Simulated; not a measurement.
**Li₃Au: from a trial structure to a relaxed crystal**

Theory: DFT PBE, scalar-relativistic, plane waves, PAW. Cutoff 420 eV, Γ-centred k mesh, Gaussian smearing, no spin polarisation in the final step.

The start puts Li₃Au on the Cu3Au (L1_2) structure type (Pm-3m, No. 221), with Li in place of Cu, at a guessed volume.

```yaml
crystal:
  lattice:
    - [3.95285, 0.00000, 0.00000]
    - [0.00000, 3.95285, 0.00000]
    - [0.00000, 0.00000, 3.95285]
  atoms:
    - { symbol: Li, position: [0.00000, 0.50000, 0.50000] }
    - { symbol: Li, position: [0.50000, 0.00000, 0.50000] }
    - { symbol: Li, position: [0.50000, 0.50000, 0.00000] }
    - { symbol: Au, position: [0.00000, 0.00000, 0.00000] }
```

Cell and atoms relax at zero pressure; the relaxation can't lower the symmetry of the start.

Energies over the elements count from the elements' standard structures at the same level, with no empirical corrections.

Problem. What does it relax into?

Solution. It keeps Pm-3m (No. 221). The result has the Cu3Au (L1_2) structure. Conventional cell: a = 3.983 Å. Li is coordinated by 4 Au at 2.82 Å and 8 Li at 2.82 Å; around Au lie 12 Li at 2.82 Å.

Space group Pm-3m (No. 221). a = 3.983 Å, b = 3.983 Å, c = 3.983 Å, α = 90.00°, β = 90.00°, γ = 90.00°
| atom | site | symmetry | x | y | z |
| --- | --- | --- | --- | --- | --- |
| Li | 3c | 4/mm.m | 0.0000 | 0.5000 | 0.5000 |
| Au | 1a | m-3m | 0.0000 | 0.0000 | 0.0000 |

Problem. What are its volume, energy, density and gap?

Solution. The volume per atom is 15.79 Å³, the density is 5.73 g/cm³ and the energy over the elements is -0.38 eV/atom. The gap on the 12×12×12 mesh is 0 eV (a metal).

The final run used a 12×12×12 mesh on its 4-atom cell and 0.10 eV smearing. For metals, differences of a few meV/atom aren't resolved. Spin–orbit coupling is left out. Symmetry constrained the relaxation, so the result can be a saddle point.

Cost: 2 runs of about 0.54 core-minutes in all, on Intel Xeon Platinum 8259CL (Skylake/Cascade Lake) (shared hosts).